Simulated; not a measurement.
# Cs$_{2}$SeBr$_{6}$, a known structure type with other elements, at an estimated volume

```
CELL_PARAMETERS angstrom
0.00000 5.18829 5.18829
5.18829 0.00000 5.18829
5.18829 5.18829 0.00000
ATOMIC_POSITIONS crystal
Se 0.00000 0.00000 0.00000
Cs 0.25000 0.25000 0.25000
Cs 0.75000 0.75000 0.75000
Br 0.76000 0.24000 0.24000
Br 0.24000 0.76000 0.24000
Br 0.24000 0.76000 0.76000
Br 0.76000 0.24000 0.76000
Br 0.24000 0.24000 0.76000
Br 0.76000 0.76000 0.24000
```

Single point with r2SCAN, no spin polarisation. Cutoff 500 eV, PAW datasets, 5×5×5 Γ-centred k mesh, gaussian filling (width 0.019 eV).

(1) Is there a gap, and of what kind?

(2) Give the Bader charges.

(3) What do density and ELF say about some of the short contacts?

(4) Where is the largest force?

(5) What does the stress say?

Origin: a known structure type with other elements, at an estimated volume, so it need not be a known compound.

## Answers

(1) The gap is 2.14 eV, indirect (the least direct gap found is 2.46 eV).

(2) Bader charges in e: Cs +0.84, Se +0.93, Br -0.43. In the mean Se gives up most and Br takes most.

(3) Se–Br at 2.49 Å: least valence density 0.54 e/Å³ and ELF 0.58 there. Cs–Br at 3.67 Å: least valence density 0.06 e/Å³ and ELF 0.04 there, a closed-shell (ionic or weak) contact. These are pseudo-fields; inside the PAW spheres they differ from the all-electron ones.

(4) The largest is on Br6 (and as large on other atoms): 0.91 eV/Å, components (-0.91, 0.00, 0.00). It makes 180° with the line to a nearest neighbour, Se1 at 2.49 Å, pointing away from it.

(5) The pressure is 4.7 GPa (compression positive), so with the atoms held at these fractions the cell would first expand; the forces are large, so a full relaxation may end otherwise.

Cost: the run behind this (9 atoms in its input) needed 87 s of wall time on one thread (processor not recorded). Command: `dft run input.yaml --threads 1 --pin off --max-ram 2560MiB --backend cpu --events-out ev --progress --plain --runs-dir out`. The program was a development build.
